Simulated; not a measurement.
# CaHfO3: the cost of one run

Computed with an electronic-structure code (DFT PBEsol, scalar-relativistic, plane waves, PAW, unless a step's input says otherwise).

**1. Starting point**

The structure is cubic, space group Pm-3m (No. 221). Conventional cell: a = 4.067 Å, b = 4.067 Å, c = 4.067 Å, α = 90.00°, β = 90.00°, γ = 90.00°. Ca (site symmetry m-3m) has 12 O at 2.88 Å as nearest neighbours. Hf (site symmetry m-3m) is surrounded by 6 O at 2.03 Å. O (site symmetry 4/mmm) has 2 Hf at 2.03 Å and 4 Ca at 2.88 Å as nearest neighbours.

As a file:

```xyz
5
Lattice="4.0670 0.0000 0.0000 0.0000 4.0670 0.0000 0.0000 0.0000 4.0670" Properties=species:S:1:pos:R:3 pbc="T T T"
Ca    0.0000    0.0000    0.0000
Hf    2.0335    2.0335    2.0335
O     2.0335    2.0335    0.0000
O     2.0335    0.0000    2.0335
O     0.0000    2.0335    2.0335
```

It goes back to an entry of the Materials Project.

No relaxation comes first: the listed cell is the starting point.

**2. Zero of energy**

The reference gives a free energy of -19082.8517 eV, pressure 0.81 GPa, largest force 0.000 eV/Å and gap on the mesh 3.66 eV. It was computed beforehand with the settings of the runs below.

**3. Next: biaxial against axial strain**

The cell is strained by p along both x and y and by q along z, with fractional coordinates fixed.

**4. At p = -0.080, q = -0.080**

The input, input.yaml:

```yaml
crystal:
  lattice:
    - [3.7416493932, 0.0, 0.0]
    - [0.0, 3.7416493932, 0.0]
    - [0.0, 0.0, 3.7416493932]
  atoms:
    - { symbol: Ca, position: [0.0, 0.0, 0.0] }
    - { symbol: Hf, position: [0.5, 0.5, 0.5] }
    - { symbol: O, position: [0.5, 0.5, 0.0] }
    - { symbol: O, position: [0.5, 0.0, 0.5] }
    - { symbol: O, position: [0.0, 0.5, 0.5] }
basis:
  ecutwfc: 420
kpoints:
  mp_grid: { grid: [6, 6, 6] }
hamiltonian:
  xc: pbesol
scf:
  occupations: { method: gaussian, width: 0.05 }
output:
  forces: true
  stress: true
  eigenvalues: true
```

What time and memory should one allow on 1 thread of an x86-64 CPU, shared host?

About 1.8 s, with a peak of 0.39 GiB.
